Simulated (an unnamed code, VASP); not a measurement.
# Cross-check of SnH between VASP and the unnamed code

Aim: how closely do two programs agree when they are given the same cell, functional and k mesh? The cell is taken from a series of runs on this material, whose earlier steps may have relaxed, scaled, displaced or heated it; both programs get it as it stands.

Program: the unnamed code. Level of theory: plane waves, with VASP 6.6.1 beside it; PBEsol. Results are calculated unless marked as measured.

**1. Starting point**

The cell holds 4 atoms: 2 Sn and 2 H. Its edges and angles: a = 4.632 Å, b = 4.632 Å, c = 31.800 Å, α = 90.0°, β = 90.0°, γ = 120.0°. Vacuum lies along c.

Structure file:

```xyz
4
Lattice="4.6321 0.0000 0.0000 -2.3161 4.0115 0.0000 0.0000 0.0000 31.8000" Properties=species:S:1:pos:R:3
Sn    0.0000    2.6744   16.3134
Sn    2.3161    1.3372   15.4866
H     0.0000    2.6744   18.0412
H     2.3161    1.3372   13.7588
```

**2. VASP: single point, PBEsol**

With cell and atoms fixed, the geometry can't cause a difference; cores, projectors, grids and the points listed under the comparison can.

Lines of VASP's logs that name or quote its potential files are left out.

File INCAR:

```
SYSTEM = SnH
PREC = Accurate
ENCUT = 400
EDIFF = 1E-06
NELM = 120
ISMEAR = 0
SIGMA = 0.01
LREAL = .FALSE.
ALGO = Normal
GGA = PS
NBANDS = 21
LORBIT = 11
LWAVE = .FALSE.
LCHARG = .FALSE.
ISIF = 2
LDIPOL = .TRUE.
IDIPOL = 3
DIPOL = 0.5 0.5 0.5
LVHAR = .TRUE.
LASPH = .TRUE.
GGA_COMPAT = .FALSE.
EFERMI = MIDGAP
NELMDL = -8
KPAR = 2
```

File POSCAR:

```
SnH
1.0
    4.6321156755      0.0000000000      0.0000000000
   -2.3160578378      4.0115298483      0.0000000000
    0.0000000000      0.0000000000     31.8000000000
Sn H
2 2
Direct
    0.3333333333      0.6666666667      0.5129995773
    0.6666666666      0.3333333334      0.4870004227
    0.3333333333      0.6666666667      0.5673340556
    0.6666666666      0.3333333334      0.4326659444
```

File KPOINTS:

```
Automatic mesh
0
Gamma
12 12 1
0 0 0
```

The projector-augmented-wave data sets are Sn_d and H (PBE family, release 64).

The run is started by

```sh
> mpirun -np 2 vasp_std
```

Numbers of over 12 decimals in the logs are rounded to 6 here.

The program printed:

```text
[banner, memory and clock lines left out]
running    2 mpi-ranks, on    1 nodes
 distrk:  each k-point on    1 cores,    2 groups
 distr:  one band on    1 cores,    1 groups

 POSCAR found type information on POSCAR SnH
 POSCAR found :  2 types and       4 ions
|                                                                             |
|               ----> ADVICE to this user running VASP <----                  |
|                                                                             |
|     You enforced a specific xc type in the INCAR file but a different       |
|     [... a line on the potential file left out ...]
|     I HOPE YOU KNOW WHAT YOU ARE DOING!                                     |
|                                                                             |

 LDA part: xc-table for (Slater+PW92), standard interpolation
 POSCAR, INCAR and KPOINTS ok, starting setup
 FFT: planning ... GRIDC
 FFT: planning ... GRID_SOFT
 FFT: planning ... GRID
 WAVECAR not read
 entering main loop
       N       E                     dE             d eps       ncg     rms          rms(c)
DAV:   1     0.143984079735E+03    0.14398E+03   -0.11940E+04  1142   0.846E+02
DAV:   2    -0.265636054266E+01   -0.14664E+03   -0.14233E+03   981   0.239E+02
DAV:   3    -0.143296997811E+02   -0.11673E+02   -0.11628E+02   974   0.859E+01
DAV:   4    -0.147146436619E+02   -0.38494E+00   -0.38477E+00   947   0.183E+01
DAV:   5    -0.147346918032E+02   -0.20048E-01   -0.20048E-01  1147   0.354E+00
DAV:   6    -0.147352286553E+02   -0.53685E-03   -0.53685E-03  1174   0.586E-01
DAV:   7    -0.147352428398E+02   -0.14185E-04   -0.14185E-04  1221   0.755E-02
DAV:   8    -0.147352431082E+02   -0.26846E-06   -0.26849E-06   905   0.120E-02    0.522E+00
DAV:   9    -0.142965146484E+02    0.43873E+00   -0.26883E-01  1040   0.486E+00    0.287E+00
DAV:  10    -0.141526536645E+02    0.14386E+00   -0.56055E-01  1002   0.465E+00    0.535E-01
DAV:  11    -0.141494312671E+02    0.32224E-02   -0.87883E-02  1018   0.263E+00    0.209E-01
DAV:  12    -0.141492811404E+02    0.15013E-03   -0.86594E-03  1018   0.604E-01    0.111E-01
DAV:  13    -0.141493073069E+02   -0.26166E-04   -0.19647E-03  1104   0.256E-01    0.705E-02
DAV:  14    -0.141490397234E+02    0.26758E-03   -0.10454E-03   988   0.231E-01    0.345E-02
[...]
DAV:  18    -0.141502581986E+02   -0.27863E-03   -0.45811E-05   838   0.284E-02    0.605E-03
DAV:  19    -0.141502787391E+02   -0.20540E-04   -0.53379E-06   913   0.143E-02    0.506E-03
DAV:  20    -0.141503762582E+02   -0.97519E-04   -0.37787E-06   732   0.106E-02    0.200E-03
DAV:  21    -0.141504139272E+02   -0.37669E-04   -0.18169E-06   857   0.669E-03    0.239E-03
DAV:  22    -0.141504358468E+02   -0.21920E-04   -0.53211E-07   749   0.343E-03    0.616E-04
DAV:  23    -0.141504444712E+02   -0.86244E-05   -0.34963E-07   811   0.250E-03    0.787E-04
DAV:  24    -0.141504499432E+02   -0.54721E-05   -0.21863E-07   734   0.230E-03    0.553E-04
DAV:  25    -0.141504503953E+02   -0.45203E-06   -0.20722E-08   644   0.119E-03
   1 F= -.14150450E+02 E0= -.14150450E+02  d E =0.000000E+00
```

From OUTCAR (step 2):

```text
ion  position               nearest neighbor table
   1  0.333  0.667  0.513-   3 1.73   2 2.80   2 2.80   2 2.80
   2  0.667  0.333  0.487-   4 1.73   1 2.80   1 2.80   1 2.80
   3  0.333  0.667  0.567-   1 1.73
   4  0.667  0.333  0.433-   2 1.73

  LATTYP: Found a hexagonal cell.
 ALAT       =     4.6321156755
 C/A-ratio  =     6.8651135308

 Subroutine GETGRP returns: Found 12 space group operations
 (whereof 12 operations were pure point group operations)

The static configuration has the point symmetry D_3d.

 Found     19 irreducible k-points:

   k-points           NKPTS =     19   k-points in BZ     NKDIM =     19   number of bands    NBANDS=     21

   dimension x,y,z NGX =    30 NGY =   30 NGZ =  210
   dimension x,y,z NGXF=    60 NGYF=   60 NGZF=  420

   ENCUT  =  400.0 eV  29.40 Ry    5.42 a.u.   7.55  7.55 51.86*2*pi/ulx,y,z

   NELECT =      30.0000    total number of electrons

 k-points in reciprocal lattice and weights: Automatic mesh
   0.00000000  0.00000000  0.00000000       0.007
   0.08333333  0.00000000  0.00000000       0.042
   0.16666667  0.00000000  0.00000000       0.042
   0.25000000  0.00000000  0.00000000       0.042
   0.33333333  0.00000000  0.00000000       0.042
   0.41666667  0.00000000  0.00000000       0.042
   0.50000000  0.00000000  0.00000000       0.021
   0.08333333  0.08333333  0.00000000       0.042
   0.16666667  0.08333333  0.00000000       0.083
[...]
0.33333333  0.25000000  0.00000000       0.083
   0.33333333  0.33333333  0.00000000       0.014

 dipolmoment           0.000000      0.000000     -0.000000 electrons x Angstroem

 average (electrostatic) potential at core
       1-109.9123       2-109.9123       3 -39.3337       4 -39.3337

 E-fermi :  -3.4328

 k-point     1 :       0.0000    0.0000    0.0000
  band No.  band energies     occupation
    ...
     11     -13.1876      2.00000
     12      -9.0863      2.00000
     13      -5.8784      2.00000
     14      -3.7381      2.00000
     15      -3.7381      2.00000
     16      -3.1275      0.00000
     17      -0.2667      0.00000
     18      -0.2667      0.00000
     19      -0.1615      0.00000
     20       0.6765      0.00000
    ...

 k-point     2 :       0.0833    0.0000    0.0000
  band No.  band energies     occupation
    ...
     11     -13.1303      2.00000
     12      -9.1031      2.00000
     13      -5.8895      2.00000
     14      -4.5270      2.00000
     15      -3.8679      2.00000
     16      -2.3839      0.00000
     17      -0.3615      0.00000
     18      -0.1284      0.00000
     19      -0.0490      0.00000
     20       0.7838      0.00000
    ...

 k-point     3 :       0.1667    0.0000    0.0000
  band No.  band energies     occupation
    ...
     11     -12.9605      2.00000
     12      -9.1758      2.00000
     13      -5.9295      2.00000
     14      -5.4387      2.00000
     15      -4.1678      2.00000
     16      -1.8406      0.00000
     17      -0.1890      0.00000
     18      -0.0255      0.00000
     19       0.4922      0.00000
     20       0.9763      0.00000
    ...

  Total       -0.0960849     -0.0960849     -0.1446483      0.0000000     -0.0000000     -0.0000000
  in kB       -0.2605249     -0.2605249     -0.3921999      0.0000000     -0.0000000     -0.0000000
  external PRESSURE =      -0.3044166 kB  Pullay stress =       0.0000000 kB

  energy-cutoff  :      400.00
  volume of cell :      590.90
      direct lattice vectors                 reciprocal lattice vectors
     4.632115675  0.000000000  0.000000000     0.215884073  0.124640728  0.000000000
    -2.316057838  4.011529848  0.000000000     0.000000000  0.249281456  0.000000000
     0.000000000  0.000000000 31.800000000     0.000000000  0.000000000  0.031446541

 POSITION                                       TOTAL-FORCE (eV/Angst)
 -----------------------------------------------------------------------------------
     -0.00000      2.67435     16.31339        -0.000000     -0.000000      0.011091
      2.31606      1.33718     15.48661         0.000000      0.000000     -0.011091
     -0.00000      2.67435     18.04122         0.000000     -0.000000     -0.007707
      2.31606      1.33718     13.75878        -0.000000     -0.000000      0.007707
 -----------------------------------------------------------------------------------
    total drift:                                0.000000     -0.000000     -0.000000

  FREE ENERGIE OF THE ION-ELECTRON SYSTEM (eV)
  ---------------------------------------------------
  free  energy   TOTEN  =       -14.1504503953 eV

  energy  without entropy=      -14.1504503953  energy(sigma->0) =      -14.15045040

 vacuum level on the upper side and lower side of the slab         1.203         1.203

 total charge
# of ion       s       p       d       tot
------------------------------------------
    1        1.123   1.309   9.984  12.416
    2        1.123   1.309   9.984  12.416
    3        0.506   0.009   0.000   0.514
    4        0.506   0.009   0.000   0.514
--------------------------------------------------
tot          3.257   2.635  19.968  25.861

[... 3 further parts left out ...]
```

**3. The unnamed code: single point, PBEsol**

The unnamed code runs on its PAW soft_1 files.

The same cell, functional and mesh now go to the unnamed code, which takes its cutoff from its data sets.

File input.yaml:

```yaml
crystal:
  lattice:
    - [4.6321156755, 0.0, 0.0]
    - [-2.3160578378, 4.0115298483, 0.0]
    - [0.0, 0.0, 31.8]
  atoms:
    - { symbol: Sn, position: [0.3333333333, 0.6666666667, 0.5129995773] }
    - { symbol: Sn, position: [0.6666666667, 0.3333333333, 0.4870004227] }
    - { symbol: H, position: [0.3333333333, 0.6666666667, 0.5673340556] }
    - { symbol: H, position: [0.6666666667, 0.3333333333, 0.4326659444] }
  periodic: [true, true, false]
kpoints:
  mp_grid: { grid: [12, 12, 1] }
hamiltonian:
  xc: pbesol
  pseudopotentials: { kind: paw, paw: { folder: soft_1 }, xc_functional: pbe }
scf:
  occupations: { method: fixed }
  n_extra_bands: 55
output:
  optics: { e_range: [0, 12], de: 0.05, sigma: 0.1 }
```

The run is started by

```sh
> dft run input.yaml --threads 8 --pin off --max-ram 17510MiB --backend cpu --events-out ev --progress --plain --runs-dir out
```

The program printed:

```text
scf.n_extra_bands = 55 over 15 filled bands (N_el = 30.0): the run solves 70 bands
Engine: dft, aarch64-unknown-linux-gnu
Pseudopotentials: kind: paw
Pseudopotential: Sn, paw, valence charge 14, recommended cutoff 420 eV (normal), soft_1/Sn.paw
Pseudopotential: H, paw, valence charge 1, recommended cutoff 420 eV (normal), soft_1/H.paw
Functional definition: PBEsol
  exchange = pbesol_x
  correlation = pbesol_c
Crystal: 4 atoms, lattice volume = 590.903 Å³
Basis set: ecut = 420 eV, 11597 PW (Γ)
Bands: 70, of which v1, the nominal top of the filled ones, is band 15 counted from 1 (14 counted from 0)
Symmetry: 12 space group operations
Space group: P-3m1 (ITA 164), of the structure as read, at distance tolerance 8.4e-5 Å
k-points: 19 of 144
Non-local potential: Sn, projectors of the file, l = 0: 2, l = 1: 2, l = 2: 2, l = 3: 1
Non-local potential: H, projectors of the file, l = 0: 2, l = 1: 1
PAW form: soft (Blöchl's): semilocal exchange-correlation on the pseudo side does not see the compensation charge
PAW frozen core: Sn, regenerated for the run's functional, and the local potential with it (the file was generated under x = pbe(κ = 0.804, μ = 0.219515), c = pbe(β = 0.066725))
PAW one-centre angular grid: Sn, 590 points (default); XC on 64 Gauss nodes
PAW one-centre angular grid: H, 110 points (default); XC on 64 Gauss nodes
Initial density: superposition of atomic densities (neutral atoms: chi_scale 0, normalization atom)
Initial wavefunctions: pseudopotential atomic-orbital guess
Functional: x = pbesol(κ = 0.804, μ = 0.123457), c = pbesol(β = 0.046)
SCF iter   1: F=—  HF=-11930.570057 eV  |F-HF|=—  |Δ(HF+E_count)|=         —  Δρ=1.68e-2  dr2=1.67e0  ethr=3.10e-3  ⟨swp⟩=5.8  Hψ=4851  notcnv=0  defer=990
preconditioner: auto → Resta (q_TF=auto, 1.660 Å⁻¹)  ε∞=1.1  [insulator: Δε(μ)=0.670 eV  Ē_g=16.132 eV  n_scr=46 (ndim 8)  ℏωp=4.8 eV  f_vac=0.788  ε∞_Penn≈1.1  vacuum switching on, ρ_ref=1.9e-2 e/Å³]
SCF iter   2: F=—  HF=-11930.090801 eV  |F-HF|=—  |Δ(HF+E_count)|=   4.79e-1  Δρ=5.46e-3  dr2=2.00e-1  ethr=3.10e-3  ⟨swp⟩=2.3  Hψ=1664  notcnv=0  defer=999
SCF iter   3: F=—  HF=-11930.039572 eV  |F-HF|=—  |Δ(HF+E_count)|=   5.12e-2  Δρ=1.28e-3  dr2=1.10e-2  ethr=6.66e-4  ⟨swp⟩=3.1  Hψ=606  notcnv=0  defer=1006
SCF iter   4: F=—  HF=-11930.037083 eV  |F-HF|=—  |Δ(HF+E_count)|=   2.49e-3  Δρ=3.79e-4  dr2=3.71e-4  ethr=3.66e-5  ⟨swp⟩=4.2  Hψ=825  notcnv=0  defer=1006
SCF iter   5: F=—  HF=-11930.037265 eV  |F-HF|=—  |Δ(HF+E_count)|=   1.82e-4  Δρ=7.73e-5  dr2=3.67e-5  ethr=1.24e-6  ⟨swp⟩=2.6  Hψ=739  notcnv=0  defer=1006
SCF iter   6: F=—  HF=-11930.037256 eV  |F-HF|=—  |Δ(HF+E_count)|=   9.48e-6  Δρ=1.40e-5  dr2=1.05e-6  ethr=1.22e-7  ⟨swp⟩=3.0  Hψ=792  notcnv=0  defer=1005
SCF iter   7: F=—  HF=-11930.037303 eV  |F-HF|=—  |Δ(HF+E_count)|=   4.75e-5  Δρ=3.12e-6  dr2=4.43e-8  ethr=3.48e-9  ⟨swp⟩=2.5  Hψ=1658  notcnv=0  defer=1004
SCF iter   8: F=—  HF=-11930.037303 eV  |F-HF|=—  |Δ(HF+E_count)|=   4.49e-8  Δρ=7.46e-7  dr2=4.26e-9  ethr=1.48e-10  ⟨swp⟩=2.7  Hψ=801  notcnv=0  defer=1004
SCF iter   9: F=—  HF=-11930.037303 eV  |F-HF|=—  |Δ(HF+E_count)|=   1.41e-9  Δρ=1.20e-7  dr2=5.98e-11  ethr=1.42e-11  ⟨swp⟩=3.2  Hψ=736  notcnv=0  defer=1004
SCF iter  10: F=-11930.037303 eV  HF=-11930.037303 eV  |F-HF|=2.55e-11  |Δ(HF+E_count)|=  2.91e-11  Δρ=3.27e-8  dr2=4.75e-12  ethr=1.00e-12  ⟨swp⟩=31.2  Hψ=19989  notcnv=0
SCF 1 converged in 10 iterations: F = -11930.037303 eV  dr2 = 4.75e-12
  greatest PAW one-centre occupation: 0.991 electrons in one spin orbital (limit 2), on the Sn atom at site 1 (counted from 0), in its partial waves of l = 2
Optics k sum: 0 of 19 k-points
Optics k sum: 1 of 19 k-points
[...]
Optics k sum: 19 of 19 k-points
NSCF: frozen V_eff on 1 k-points
NSCF: frozen V_eff on 1 k-points
[...]
SCF converged after 10 iterations
Free energy (F): -11930.037303 eV
Harris-Foulkes:  -11930.037303 eV  (|F-HF|=2.55e-11)
Internal energy: -11930.037303 eV  (E = F + TS)
E sigma→0 (E₀):  -11930.037303 eV
Fermi energy:    -4.940297 eV
--- Per-component energies (eV) ---
  E_band       = -606.181630
  E_kinetic    = 362.167723
  E_local      = -33255.392898  (includes V_loc(G=0)·N_el)
  E_nonlocal   = 295.076160
  E_hartree    = 16412.318287
  E_xc         = -264.989273
  E_vxc        = -181.144997  (∫ρ·V_xc dr)
  E_paw        = -8594.674552  (= ΣΔE_a)
  E_vpaw       = -651.523212  (= ΣTr[D̂ρ^β])
  E_aug_tail   = -0.001160  (compensation charges beyond the density's cutoff)
  E_ewald      = 13114.888730
  E_core_change = 0.569679  (= ΣΔE_core)
  E_smearing   = -0.000000  (= −TS)
  E_closure    = -0.000000  (closes the sum)
  Σ components = -11930.037303   (vs F -11930.037303, Δ=0.00e0)
--- Band table (eV; the first three rows and the last of 19) ---
  k-point 0: bands = [... 11 lower, -10.2932, -7.0867, -4.9403, -4.9403, -4.3331, -1.4717 (-1.4717°), -1.4717 (-1.4717°), -1.3700 (-1.3700°), ... 51 higher]
  k-point 1: bands = [... 11 lower, -10.3099, -7.0978, -5.7304, -5.0702, -3.5885, -1.5663 (-1.5663°), -1.3369 (-1.3369°), -1.2540 (-1.2540°), ... 51 higher]
  k-point 2: bands = [... 11 lower, -10.3824, -7.1376, -6.6426, -5.3702, -3.0453, -1.3941 (-1.3941°), -1.2337 (-1.2336°), -0.7128 (-0.7128°), ... 51 higher]
  k-point 18: bands = [... 11 lower, -12.2248, -7.5766, -7.5766, -7.5305, -1.0202, -1.0202, -0.9928, 0.5707, ... 51 higher]
  ° read free of the cell's end (the report's vacuum.weakly_bound_levels)
  °? not known for the slab's own: over its row's bound_up_to_ev there, or no deeper under its free states than its continued_xc_part_ev in size
```

Wall time 25 s (8 threads of Arm Neoverse V1, shared host); peak memory 1.8 GiB.

**4. Differences**

Known differences besides the potentials themselves: fixed occupations in the unnamed code, narrow Gaussian smearing in VASP; the unnamed code cuts the interaction across the vacuum, VASP repeats the sheet with a dipole correction (LDIPOL); the cutoff is 420 eV in the unnamed code and 400 eV in VASP; the unnamed code makes its cores anew for this functional, VASP keeps those of its PBE data sets. Total energies have different zeros and are not compared.

Compared:

| quantity | unnamed code | VASP | difference |
| --- | --- | --- | --- |
| gap on the k mesh (eV) | 0.607 | 0.611 | -0.003 |

A gap on the mesh is an upper bound, since the band edges may lie between its points. Where the cell holds vacuum, a pressure given here is an average over it and none of the material.

**5. Summary of results**

| Quantity | Value |
| --- | --- |
| difference in gap on the k mesh (single point, PBEsol) | -0.0034 eV |

What this shows: The difference in gap on the k mesh is -0.0034 eV (single point, PBEsol), within the 0.08 eV picked in this series as the mark of a large difference. How closely two codes agree says nothing of how well the functional describes the real material.

[Lines on the potential files, build, host, timing and source positions are cut from VASP's logs without a mark.]

[Logs are printed without paths, hosts, clocks, repeated set-up lines and the standing remarks that a program may print on its own settings, such as how far it seeks lower states.]

[Hosts, paths, dates, database ids (printed as entryN), source tags and the programs' standing remarks are cut or masked in the printed files.]

[VASP runs that did not converge can be left out without a line of their own.]
